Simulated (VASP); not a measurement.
# YbH3 (Fm-3m) in VASP: further runs, part 3 of 3

VASP 6.6.1. Earlier steps stand in the parts before.

**5. Single point, PBEsol**

INCAR reads:

```
SYSTEM = YbH3
PREC     = Accurate       ! precision mode
ENCUT    = 520            ! plane-wave cutoff, eV
EDIFF    = 1E-6           ! SCF threshold, eV
ISMEAR   = 0              ! smearing method
SIGMA    = 0.05           ! smearing width, eV
LREAL    = .False.        ! projectors in reciprocal space
LASPH    = .True.         ! aspherical terms in the spheres
NELM     = 80             ! most SCF steps
ALGO     = Normal         ! electronic algorithm
ISIF     = 2              ! what is computed and relaxed
LWAVE    = .False.        ! write WAVECAR
LCHARG   = .False.        ! write CHGCAR
GGA      = PS             ! functional
NBANDS   = 22             ! bands
```

KPOINTS reads:

```
regular mesh
0
Gamma
  10 10 10
  0 0 0
```

POSCAR reads:

```
YbH3
1.0
    0.0000000000      2.5010058521      2.5010058521
    2.5010058521      0.0000000000      2.5010058521
    2.5010058521      2.5010058521      0.0000000000
Yb H
1 3
Direct
    0.0000000000      0.0000000000      0.0000000000
    0.5000000000      0.5000000000      0.5000000000
    0.2500000000      0.2500000000      0.2500000000
    0.7500000000      0.7500000000      0.7500000000
```

Potentials or basis: VASP PAW PBE potentials, release 64 (Yb, H).

Run with:

```console
> cat potpaw_PBE.64/Yb/POTCAR potpaw_PBE.64/H/POTCAR > POTCAR
> mpirun -np 1 vasp_std > vasp.out
```

OUTCAR:

```text
SYSTEM = YbH3
   PREC = Accurate
   ENCUT = 520
   EDIFF = 1E-6
   ISMEAR = 0
   LREAL = .False.
   LASPH = .True.
   NELM = 80
   ISIF = 2
   GGA = PS

 ion  position               nearest neighbor table
   1  0.000  0.000  0.000-   4 2.17   4 2.17   4 2.17   3 2.17   4 2.17   3 2.17   3 2.17   3 2.17

   2  0.500  0.500  0.500-
   3  0.250  0.250  0.250-   1 2.17   1 2.17   1 2.17   1 2.17
   4  0.750  0.750  0.750-   1 2.17   1 2.17   1 2.17   1 2.17

  LATTYP: Found a face centered cubic cell.
 ALAT       =     5.0020117042

  Lattice vectors:

 A1 = (   0.0000000000,   2.5010058521,   2.5010058521)
 A2 = (   2.5010058521,   0.0000000000,   2.5010058521)
 A3 = (   2.5010058521,   2.5010058521,   0.0000000000)

Analysis of symmetry for initial positions (statically):
=====================================================================
 Subroutine PRICEL returns:
 Original cell was already a primitive cell.

 Routine SETGRP: Setting up the symmetry group for a
 face centered cubic supercell.

 Subroutine GETGRP returns: Found 48 space group operations
 (whereof 48 operations were pure point group operations)
 out of a pool of 48 trial point group operations.

The static configuration has the point symmetry O_h .

Analysis of symmetry for dynamics (positions and initial velocities):
=====================================================================
 Subroutine PRICEL returns:
 Original cell was already a primitive cell.

 Routine SETGRP: Setting up the symmetry group for a
 face centered cubic supercell.

 Subroutine GETGRP returns: Found 48 space group operations
 (whereof 48 operations were pure point group operations)
 out of a pool of 48 trial point group operations.

The dynamic configuration has the point symmetry O_h .

 Subroutine INISYM returns: Found 48 space group operations
 (whereof 48 operations are pure point group operations),
 and found     1 'primitive' translations

----------------------------------------------------------------------------------------

                                     Primitive cell

  volume of cell :      31.2877

  direct lattice vectors                    reciprocal lattice vectors
     0.000000000  2.501005852  2.501005852    -0.199919564  0.199919564  0.199919564
     2.501005852  0.000000000  2.501005852     0.199919564 -0.199919564  0.199919564
     2.501005852  2.501005852  0.000000000     0.199919564  0.199919564 -0.199919564

  length of vectors
     3.536956396  3.536956396  3.536956396     0.346270843  0.346270843  0.346270843

  position of ions in fractional coordinates (direct lattice)
     0.000000000  0.000000000  0.000000000
     0.500000000  0.500000000  0.500000000
     0.250000000  0.250000000  0.250000000
     0.750000000  0.750000000  0.750000000

  ion indices of the primitive-cell ions
   primitive index   ion index
                 1           1
                 2           2
                 3           3
                 4           4

----------------------------------------------------------------------------------------

 KPOINTS: regular mesh

Automatic generation of k-mesh.
 Grid dimensions read from file:
 generate k-points for:   10   10   10

 Generating k-lattice:

  Cartesian coordinates                     Fractional coordinates (reciprocal lattice)
    -0.019991956  0.019991956  0.019991956     0.100000000  0.000000000  0.000000000
     0.019991956 -0.019991956  0.019991956     0.000000000  0.100000000  0.000000000
     0.019991956  0.019991956 -0.019991956     0.000000000  0.000000000  0.100000000

  Length of vectors
     0.034627084  0.034627084  0.034627084

  Shift w.r.t. Gamma in fractional coordinates (k-lattice)
     0.000000000  0.000000000  0.000000000

 Subroutine IBZKPT returns following result:
 ===========================================

 Found     47 irreducible k-points:

 Following reciprocal coordinates:
            Coordinates               Weight
  0.000000  0.000000  0.000000      1.000000
  0.100000  0.000000  0.000000      8.000000
  0.200000  0.000000  0.000000      8.000000
  0.300000  0.000000  0.000000      8.000000
  0.400000  0.000000  0.000000      8.000000
  0.500000  0.000000  0.000000      4.000000
[... 16 lines left out ...]
  0.300000  0.300000  0.000000      6.000000
  0.400000  0.300000  0.000000     24.000000
 [... further k-points ...]
   k-points           NKPTS =     47   k-points in BZ     NKDIM =     47   number of bands    NBANDS=     22
   number of dos      NEDOS =    301   number of ions     NIONS =      4
   total plane-waves  NPLWV =  21952
   dimension x,y,z NGX =    28 NGY =   28 NGZ =   28
   dimension x,y,z NGXF=    56 NGYF=   56 NGZF=   56
   ions per type =               1   3
   NGX,Y,Z   is equivalent  to a cutoff of  13.16, 13.16, 13.16 a.u.
   NGXF,Y,Z  is equivalent  to a cutoff of  26.32, 26.32, 26.32 a.u.
 SYSTEM =  YbH3
   PREC   = accura    normal or accurate (medium, high low for compatibility)
   ISTART =      0    job   : 0-new  1-cont  2-samecut
   ICHARG =      2    charge: 1-file 2-atom 10-const
   ISPIN  =      1    spin polarized calculation?
   LNONCOLLINEAR =      F non collinear calculations
   LSORBIT =      F    spin-orbit coupling
   LASPH  =      T    aspherical Exc in radial PAW
   ENCUT  =  520.0 eV  38.22 Ry    6.18 a.u.   6.58  6.58  6.58*2*pi/ulx,y,z
   NELM   =     80;   NELMIN=  2; NELMDL= -5     # of ELM steps
   EDIFF  = 0.1E-05   stopping-criterion for ELM
   LREAL  =      F    real-space projection
   EDIFFG = 0.1E-04   stopping-criterion for IOM
   NSW    =      0    number of steps for IOM
   IBRION =     -1    ionic relax: 0-MD 1-quasi-New 2-CG
   NFREE  =      0    steps in history (QN), initial steepest desc. (CG)
   ISIF   =      2    stress and relaxation
   ISYM   =      2    0-nonsym 1-usesym 2-fastsym
   POTIM  = 0.5000    time-step for ionic-motion
   TEBEG  =    0.0;   TEEND  =   0.0 temperature during run
   PSTRESS=    0.0 pullay stress
   NELECT =      27.0000    total number of electrons
   NUPDOWN=      -1.0000    fix difference up-down
   EMIN   =  10.00;   EMAX   =-10.00  energy-range for DOS
   EFERMI =   0.00;   METHOD = LEGACY
   ISMEAR =     0;   SIGMA  =   0.05  broadening in eV -4-tet -1-fermi 0-gaus
   EFERMI_NEDOS =   21; number of points for ismear=-14 and -15
   IALGO  =     38    algorithm
   IMIX   =      4    mixing-type and parameters
     AMIX     =   0.40;   BMIX     =  1.00
     AMIX_MAG =   1.60;   BMIX_MAG =  1.00
  volume/ion in A,a.u.               =       7.82        52.79
  Fermi-wavevector in a.u.,A,eV,Ry     =   1.558612  2.945350 33.052248  2.429272
  Thomas-Fermi vector in A             =   2.662091
   LORBIT       =      0    0 simple, 1 ext, 2 COOP (PROOUT), +10 PAW based schemes
   GGA     = PS    functional components
   LHFCALC =     F    Hartree Fock is set to
   AEXX    =    0.0000 exact exchange contribution
   IVDW    =     0    specifies the selected vdW correction
   LEPSILON=     F    determine dielectric tensor
   LRPA    =     F    only Hartree local field effects (RPA)
 non-spin polarized calculation
 Gauss-broadening in eV      SIGMA  =   0.05
  energy-cutoff  :      520.00
  volume of cell :       31.29
 maximum number of plane-waves:       869
 NGX is ok and might be reduce to    28
   NGX = 13   NGY = 13   NGZ = 13

 number of electron      27.0000010 magnetization

 Free energy of the ion-electron system (eV)
  ---------------------------------------------------
  ext. energy  EPLUGINS =         0.00000000
  ---------------------------------------------------
  free energy    TOTEN  =       -15.76880739 eV

  energy without entropy =      -15.76643699  energy(sigma->0) =      -15.76762219

 E-fermi :   1.9565     XC(G=0): -11.6730

 val. band max:        1.9398173304   @ k =   0.4000   0.3000   0.1000
 cond. band min:       1.9913128999   @ k =  -0.4000   0.2000   0.1000
 fundamental gap:      0.0514955694
 Fermi energy:         1.9564771439

 k-point     1 :       0.0000    0.0000    0.0000
  band No.  band energies     occupation
      1     -49.0440      2.00000
      2     -21.0109      2.00000
      3     -21.0109      2.00000
      4     -21.0109      2.00000
      5      -7.2896      2.00000
      6       0.3617      2.00000
[... 14 lines left out ...]
     21      13.9730      0.00000
     22      13.9730      0.00000
[... 552 lines left out ...]
  band No.  band energies     occupation
      1     -49.0066      2.00000
      2     -21.5269      2.00000
      3     -21.1947      2.00000
      4     -21.1716      2.00000
      5      -3.9281      2.00000
      6      -1.7467      2.00000
[... 14 lines left out ...]
     21      13.1031      0.00000
     22      14.2371      0.00000

 [... further k-points ...]
[... 5 lines left out ...]
  --------------------------------------------------------------------------------------
  -------------------------------------------------------------------------------------
  Total       -0.0506130     -0.0506130     -0.0506130     -0.0000000     -0.0000000     -0.0000000
  in kB       -2.5917835     -2.5917835     -2.5917835     -0.0000000     -0.0000000     -0.0000000
  external PRESSURE =      -2.5917835 kB  Pullay stress =       0.0000000 kB

 VOLUME and BASIS-vectors are now :
 -----------------------------------------------------------------------------
  energy-cutoff  :      520.00
  volume of cell :       31.29
      direct lattice vectors                 reciprocal lattice vectors
     0.000000000  2.501005852  2.501005852    -0.199919564  0.199919564  0.199919564
     2.501005852  0.000000000  2.501005852     0.199919564 -0.199919564  0.199919564
     2.501005852  2.501005852  0.000000000     0.199919564  0.199919564 -0.199919564

 POSITION                                       TOTAL-FORCE (eV/Angst)
 -----------------------------------------------------------------------------------
      0.00000      0.00000      0.00000        -0.000000      0.000000     -0.000000
      2.50101      2.50101      2.50101        -0.000000      0.000000     -0.000000
      1.25050      1.25050      1.25050        -0.000000     -0.000000      0.000000
      3.75151      3.75151      3.75151         0.000000      0.000000      0.000000
 -----------------------------------------------------------------------------------
    total drift:                               -0.000000     -0.000000      0.000000

  FREE ENERGIE OF THE ION-ELECTRON SYSTEM (eV)
  ---------------------------------------------------
  free  energy   TOTEN  =       -15.7688073866 eV

  energy  without entropy=      -15.7664369865  energy(sigma->0) =      -15.76762219
```

Wall time 33 s (1 thread of Intel Xeon 6975P-C (Granite Rapids), shared host); peak memory 0.19 GiB.

Results:

| Quantity | Value |
| --- | --- |
| Free energy | -15.7688 eV |
| Pressure | -0.3 GPa |
| Band gap on the k mesh | none (metal or under the smearing width) |

Levels at points of the mesh, in eV from the Fermi level:
| k point | band 9 | band 10 | band 11 | band 12 | band 13 | band 14 | band 15 | band 16 | band 17 | band 18 |
| --- | --- | --- | --- | --- | --- | --- | --- | --- | --- | --- |
| (0.00, 0.00, 0.00) | -0.50 | -0.33 | -0.33 | -0.33 | 1.57 | 2.96 | 2.96 | 2.96 | 3.08 | 6.01 |
| (0.50, 0.00, 0.00) | -0.47 | -0.38 | -0.38 | -0.36 | -0.33 | 1.54 | 2.67 | 2.67 | 7.75 | 7.75 |
| (0.50, 0.50, 0.00) | -0.46 | -0.45 | -0.40 | -0.40 | -0.39 | -0.25 | 7.39 | 7.39 | 7.98 | 8.05 |

Caveat: the PAW data sets were made with another functional, which shifts forces and pressure a little; without U or exact exchange the f levels are misplaced, which can close gaps and shift moments and volumes.

**6. The runs side by side**

| cell | gap on the mesh (eV) | pressure (GPa) |
| --- | --- | --- |
| Fm-3m, 7.82 Å³/atom | none | -0.3 |
| Fm-3m, 11.76 Å³/atom | none | -17.1 |
| Fm-3m, 10.58 Å³/atom | none | -15.6 |

Alike in all rows: task single point; level PBEsol; potentials or basis VASP PAW PBE potentials, release 64 (Yb, H); no spin polarisation; k mesh 10 × 10 × 10; cutoff (eV) 520; smearing gaussian 0.05 eV.

Every run on the cell as given and a fine mesh finds a metal.

Caveats: without U or exact exchange the f levels are misplaced, which can close gaps and shift moments and volumes; so large a pressure means that the cell lies far from this level's equilibrium, or that cutoff or potentials fall short (some runs); the potentials were made for another functional, which shifts forces and pressure (some runs); the PAW data sets were made with another functional, which shifts forces and pressure a little (some runs).

Absolute energies hang on the potentials; compare differences alone.
